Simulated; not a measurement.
Computed with DFT PBE, scalar-relativistic, plane waves, PAW. All cells share a 420 eV cutoff and Γ-centred k meshes spaced at most about 0.3 Å⁻¹ (2π included). No spin polarisation.

Temperature and zero-point effects are left out.

**Question.** Order these relaxed structures of Al2BN3 by energy, lowest first, with the energy over the lowest of them.
1.

Space group P6_3mc (No. 186). a = 2.967 Å, b = 2.967 Å, c = 14.411 Å, α = 90.00°, β = 90.00°, γ = 120.00°
| atom | site | symmetry | x | y | z |
| --- | --- | --- | --- | --- | --- |
| Al | 2b | 3m. | 0.6667 | 0.3333 | 0.1719 |
| Al | 2b | 3m. | 0.6667 | 0.3333 | 0.4929 |
| B | 2b | 3m. | 0.6667 | 0.3333 | 0.8410 |
| N | 2b | 3m. | 0.6667 | 0.3333 | 0.3042 |
| N | 2b | 3m. | 0.6667 | 0.3333 | 0.6235 |
| N | 2b | 3m. | 0.6667 | 0.3333 | 0.9465 |

2.

Space group Cm (No. 8). a = 5.071 Å, b = 8.665 Å, c = 3.113 Å, α = 90.00°, β = 121.62°, γ = 90.00°
| atom | site | symmetry | x | y | z |
| --- | --- | --- | --- | --- | --- |
| Al | 4b | 1 | 0.7137 | 0.6651 | 0.1415 |
| B | 2a | m | 0.6593 | 0.0000 | 0.9567 |
| N | 4b | 1 | 0.9805 | 0.6505 | 0.8799 |
| N | 2a | m | 0.9494 | 0.0000 | 0.9924 |

3.

Space group P6_3/mmc (No. 194). a = 3.118 Å, b = 3.118 Å, c = 12.867 Å, α = 90.00°, β = 90.00°, γ = 120.00°
| atom | site | symmetry | x | y | z |
| --- | --- | --- | --- | --- | --- |
| Al | 4f | 3m. | 0.3333 | 0.6667 | 0.0912 |
| B | 2d | -6m2 | 0.3333 | 0.6667 | 0.7500 |
| N | 2c | -6m2 | 0.3333 | 0.6667 | 0.2500 |
| N | 4f | 3m. | 0.3333 | 0.6667 | 0.5891 |

**Answer.** 2 (0 meV/atom), 1 (99 meV/atom), 3 (501 meV/atom). Counting N atoms around Al and B (those within 1.25 times the shortest such distance or 1.15 times the sum of covalent radii; a plus sign parts nearer from farther groups): cell 2 has Al 4, B 3; cell 1 has Al 4, B 1+3; cell 3 has Al 3+1, B 3+2. All come from invented guesses.

Cells relaxed within their symmetry can be saddle points. Some types were kept out of the candidates beforehand, so the set may lack a known form.
